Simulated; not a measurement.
The calculation used DFT PBE, scalar-relativistic, plane waves, PAW. All cells share a 420 eV cutoff and Γ-centred k meshes spaced about 0.3 Å⁻¹ or finer (0.25 for metals, 2π included). No spin polarisation.

These are static total energies at zero pressure.

Two forms of Hf2NbO2 were relaxed alike.

A.

```yaml
crystal:
  lattice:
    - [-1.60373, 1.60373, 6.60044]
    - [1.60373, -1.60373, 6.60044]
    - [1.60373, 1.60373, -6.60044]
  atoms:
    - { symbol: Hf, position: [0.14316, 0.14316, 0.00000] }
    - { symbol: Hf, position: [0.85684, 0.85684, 0.00000] }
    - { symbol: Nb, position: [0.50000, 0.50000, 0.00000] }
    - { symbol: O, position: [0.68068, 0.68068, 0.00000] }
    - { symbol: O, position: [0.31932, 0.31932, 0.00000] }
```

B.

```yaml
crystal:
  lattice:
    - [-1.49400, 2.24265, 5.03242]
    - [1.49400, -2.24265, 5.03242]
    - [1.49400, 2.24265, -5.03242]
  atoms:
    - { symbol: Hf, position: [0.64876, 0.64876, 0.00000] }
    - { symbol: Hf, position: [0.35124, 0.35124, 0.00000] }
    - { symbol: Nb, position: [0.00000, 0.00000, 0.00000] }
    - { symbol: O, position: [0.82510, 0.32510, 0.50000] }
    - { symbol: O, position: [0.17490, 0.67490, 0.50000] }
```

Task: Which is lower in energy, and by how much?

Result: A is lower, by 85 meV/atom. A has space group I4/mmm (No. 139), 13.6 Å³/atom and no gap on its mesh; B has space group Immm (No. 71), 13.5 Å³/atom and no gap. Counting O atoms around Hf and Nb (those within 1.25 times the shortest such distance or 1.15 times the sum of covalent radii), A has Hf 5, Nb 2 and B has Hf 4, Nb 4. In A, around Hf lie 5 O at 2.32–2.33 Å, 4 Nb at 2.95 Å and 4 Hf at 3.21 Å; Nb is surrounded by 2 O at 2.39 Å and 8 Hf at 2.95 Å; O is surrounded by 5 Hf at 2.32–2.33 Å and 1 Nb at 2.39 Å. In B, around Hf lie 4 O at 2.26–2.32 Å, 3 Hf at 2.99 Å, 4 Nb at 3.08 Å, 4 Hf at 3.38 Å and 1 Nb at 3.54 Å; Nb has 4 O at 2.31 Å, 2 Nb at 2.99 Å, 8 Hf at 3.08 Å and 2 Hf at 3.54 Å; O has 4 Hf at 2.26–2.32 Å and 2 Nb at 2.31 Å. Both come from trial cells of a structure search.

Spin–orbit coupling, which can matter for Hf, is left out. In I4/mmm, Immm an odd number of electrons in the primitive cell allows no gap without spin; a larger cell or a magnetic state could open one. With atoms moved at random, A came back. B had no clear such test and can be a saddle point.

Wall times, where recorded: PBE cell relaxation (2 runs, 5 atoms), 5.4 to 5.8 min each on one thread; PBE phonon run, 9.8 min on 3 threads. They ran on Intel Xeon at 2.7 GHz. Launch command of the longest: `dft run input.yaml --threads 3 --pin off --max-ram 7680MiB --backend cpu --events-out ev --progress --plain --runs-dir out`. Each time covers all that its run computed. The hosts were shared, and the program was a development build.
